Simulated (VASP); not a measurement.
Crystal: CrTe.

```
Cr Te
1.0
     3.55919    0.00000    0.00000
     0.00000    3.55919    0.00000
     0.00000    0.00000    3.55919
Cr Te
1 1
Direct
  0.00000 0.00000 0.00000
  0.50000 0.50000 0.50000
```

The cell comes from a database or a generator and needn't be the stable form of this composition.

Base run:

- Program: VASP 6.6.1
- Functional: LDA
- Potentials or basis: VASP PAW LDA potentials, release 64 (Cr_pv, Te)
- Cutoff: 520 eV
- k mesh: 6 × 6 × 6
- Occupations: fermi-dirac, width 0.05 eV
- Spin: collinear spin, ferromagnetic start
- Starting moments: [3.0, 0.0] μB
- Hubbard terms: Cr d U = 6 eV

Its results: net moment 4.20 μB per cell; site moments Cr +4.19; Te -0.31 μB.

Question: The run is repeated on the same cell with these changes: hubbard terms from Cr d U = 6 eV to Cr d U = 3 eV. What comes out?

Answer: Net moment 4.07 μB per cell; site moments Cr +3.97; Te -0.27 μB.

Caveats: a cell with one magnetic atom can't hold antiferromagnetic order, which such compounds often take; the U is typed as a test and isn't derived for this compound.

Cost: of two timed runs behind this (inputs of 2 atoms), the shorter took 56 s of wall time and the longer 57 s, on one MPI rank of AMD EPYC 7R43 (Zen 3). Launch command: `mpirun -np 1 vasp_std > vasp.out`. The hosts were shared with other jobs, which can slow a run.
